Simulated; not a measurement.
Relaxing EuAs in the zincblende type

First guess:

```
CELL_PARAMETERS angstrom
0.00000 3.21951 3.21951
3.21951 0.00000 3.21951
3.21951 3.21951 0.00000
ATOMIC_POSITIONS crystal
Eu 0.00000 0.00000 0.00000
As 0.25000 0.25000 0.25000
```

Theory: DFT, PBE, PAW with the program's default frozen-core files, scalar-relativistic.

Cell and atoms relax within the symmetry of the start on a 9×9×9 k mesh with 0.05 eV Fermi–Dirac smearing, from parallel moments.

The start is built from a prototype, known or not as a phase of this compound; the cutoff is 420 eV.

Semilocal functionals without a Hubbard term describe localised f shells poorly; where the shell is localised, the real material differs.

Spin–orbit coupling is left out, though it moves levels of the heavy atoms by tenths of an eV or more.

The magnetic state is the one reached from parallel moments; other orders may lie lower.

(1) What is the pressure of the first guess?

(2) What does it relax to?

(3) How much energy does the relaxation release?

(4) What moment does the relaxed primitive cell (2 atoms) carry?

Answers

(1) 4.99 GPa.

(2) a = 6.718 Å, b = 6.718 Å, c = 6.718 Å, α = 90.00°, β = 90.00°, γ = 90.00° (conventional cell), 37.90 Å³ per atom:
Space group F-43m (No. 216). a = 6.718 Å, b = 6.718 Å, c = 6.718 Å, α = 90.00°, β = 90.00°, γ = 90.00°
```
atom  site  symmetry       x       y       z
  Eu    4a      -43m  0.0000  0.0000  0.0000
  As    4d      -43m  0.2500  0.2500  0.7500
```

(3) 63 meV/atom.

(4) 6.01 μB.

Time and hardware: the run behind this (2 atoms in its input) took 59 s of wall time on one thread (processor not recorded). The program was a development build.
